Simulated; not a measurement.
Computed with DFT PBE, scalar-relativistic, plane waves, PAW. All cells share a 420 eV cutoff and Γ-centred k meshes spaced at most about 0.3 Å⁻¹ (about 0.25 or finer for metals, 2π included). No spin polarisation in the final relaxations.

All energies are static (0 K, no zero-point motion).

Two relaxed structures of ZrC₄:

1.

```
CELL_PARAMETERS angstrom
-2.18005 2.50874 2.90674
2.18005 -2.50874 2.90674
2.18005 2.50874 -2.90674
ATOMIC_POSITIONS crystal
Zr 0.00000 0.00000 0.00000
C 0.87028 0.24398 0.62630
C 0.38231 0.75602 0.62630
C 0.12972 0.75602 0.37370
C 0.61769 0.24398 0.37370
```

2.

```
CELL_PARAMETERS angstrom
4.98437 0.00000 0.00000
0.00000 4.98437 0.00000
0.00000 0.00000 3.07178
ATOMIC_POSITIONS crystal
Zr 0.00000 0.00000 0.50000
C 0.37448 0.00000 0.00000
C 0.62552 0.00000 0.00000
C 0.00000 0.37448 0.00000
C 0.00000 0.62552 0.00000
```

Question: Which form is favoured at zero pressure, and by what margin per atom?

Answer: Cell 2 is lower, by 45 meV/atom. Cell 1 has space group Immm (No. 71), 12.7 Å³/atom and no gap on its mesh; cell 2 has space group P4/mmm (No. 123), 15.3 Å³/atom and no gap. Counting C atoms around Zr (those within 1.25 times the shortest such distance or 1.15 times the sum of covalent radii, 1.27 where that leaves under three; a plus sign parts nearer from farther groups), cell 1 has Zr 4+8 and cell 2 has Zr 8. Cell 1 and cell 2 both hold C–C pairs. The lower one is the more open, so pressure narrows the difference. Even the lower one lies +1.02 eV/atom against the reference forms of the elements (uncorrected), so neither is stable at this level. In cell 1, around Zr lie 4 C at 2.35 Å and 8 C at 2.71 Å; C has 1 C at 1.27 Å, 1 Zr at 2.35 Å, 2 C at 2.51 Å and 2 Zr at 2.71 Å. In cell 2, Zr has 8 C at 2.42 Å and 2 Zr at 3.07 Å; C has 1 C at 1.25 Å and 2 Zr at 2.42 Å. Both come from invented guesses.

Cells relaxed within their symmetry can be saddle points.

Both structures are best read as dicarbides, Zr(C₂)₂, rather than as relatives of rock-salt ZrC with its isolated carbon atoms. The C–C distances of 1.25 and 1.27 Å lie between typical triple and double bonds. Formally, Zr(IV) with two acetylide ions would be closed-shell, so the slight stretching and the missing gap suggest that Zr d states mix with the C₂ π and π* orbitals, leaving the charge transfer incomplete.

The preference for cell 2 probably reflects its eight equivalent Zr–C contacts at 2.42 Å. Cell 1 has only four short ones, and its eight at 2.71 Å are weak, side-on contacts to the pairs. Denser packing therefore doesn't bring stronger bonding here.

The positive formation energy fits the loss of graphite's extended σ and π network, which isolated pairs bound to Zr do not repay. Because ZrC is itself strongly exothermic to form, decomposition into ZrC and graphite should be even more favourable than separation into the elements.

Of two of the runs behind this (PBE cell relaxation; inputs of 5 to 10 atoms), the shorter needed 1.7 min of wall time and the longer 2.6 min, on one thread of Arm Neoverse V2. Launch command: `dft run input.yaml --threads 1 --pin off --max-ram 2560MiB --backend cpu --events-out ev --progress --plain --runs-dir out`. The hosts were shared, and the program was a development build.
